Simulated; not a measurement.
# In₄Sb₃N (ordering on zincblende): the band gap by level of theory

All numbers come from an electronic-structure code. The cell comes from a prototype generator: it can be a known phase or a hypothetical one. No magnetic order is allowed.

The cell is In₄Sb₃N as one 8-atom ordering (Amm2) on the zincblende lattice; cell and atoms were relaxed with r2SCAN. It is orthorhombic, Amm2 (No. 38); a = 4.287 Å, b = 8.815 Å, c = 12.419 Å in the conventional setting, 29.33 Å³ an atom. N has 4 In at 2.22–2.40 Å; Sb has 4 In at 2.73–2.95 Å; Sb has 4 In at 2.76–2.87 Å; In has 2 N at 2.40 Å and 2 Sb at 2.95 Å; In has 1 N at 2.22 Å and 3 Sb at 2.83–2.87 Å; In has 4 Sb at 2.73–2.76 Å.

```cif
data_structure
_symmetry_space_group_name_H-M 'Amm2'
_symmetry_Int_Tables_number 38
_cell_length_a 4.2870
_cell_length_b 8.8154
_cell_length_c 12.4191
_cell_angle_alpha 90.000
_cell_angle_beta 90.000
_cell_angle_gamma 90.000
_cell_volume 469.34
loop_
_atom_site_label
_atom_site_type_symbol
_atom_site_symmetry_multiplicity
_atom_site_Wyckoff_symbol
_atom_site_fract_x
_atom_site_fract_y
_atom_site_fract_z
_atom_site_occupancy
N1 N 2 a 0.00000 0.50000 0.50347 1
Sb1 Sb 4 e 0.50000 0.73791 0.24886 1
Sb2 Sb 2 a 0.00000 0.50000 0.00585 1
In1 In 2 b 0.50000 0.50000 0.41581 1
In2 In 4 d 0.00000 0.79330 0.10574 1
In3 In 2 b 0.50000 0.50000 0.86568 1
```

On this one geometry the levels give:
```tsv
level	k mesh	gap (eV)	kind	edges	least direct gap (eV)
PBE	6×4×4	none (overlap 0.43)	–	–	–
PBE+SOC	6×4×4	none (overlap 0.49)	–	–	–
r2SCAN	6×4×4	none (overlap 0.34)	–	–	–
```
All runs use a smearing of 0.02 eV.
Wave cutoffs: 420 eV, 500 eV (r2SCAN).

With r2SCAN the bands overlap by 0.34 eV (counted from 1, band 51 peaks at Γ and band 52 bottoms out at Γ–Z (0.33 of the way from Γ)): no gap. PBE+SOC gives no gap: the lowest nominally empty band dips 0.49 eV below the top of the last filled one (its bottom at T, the top at Γ), so the cell is a metal or semimetal at this level.

No level opens a gap, but no hybrid is among them, and semilocal functionals can close a real gap.

Only the levels marked +SOC include spin-orbit coupling.

Timing: 5 timed runs behind this (inputs of 8 atoms) took 4.8 s to 2.5 min of wall time each (median 39 s), on 2 threads of AMD EPYC 7R13 (Zen 3), plus one NVIDIA H100 GPU for one of the runs. Among them: r2SCAN single point, 32 s on 2 threads; PBE band structure, 39 s on 2 threads; PBE relaxation, 1.8 min on 2 threads; r2SCAN relaxation, 2.5 min on 2 threads. Launch command of the longest: `dft run input.yaml --threads 2 --pin off --max-ram 20275MiB --backend cpu --events-out ev --progress --plain --runs-dir out`. Each time covers all that its run computed. The hosts were shared, and the program was a development build.
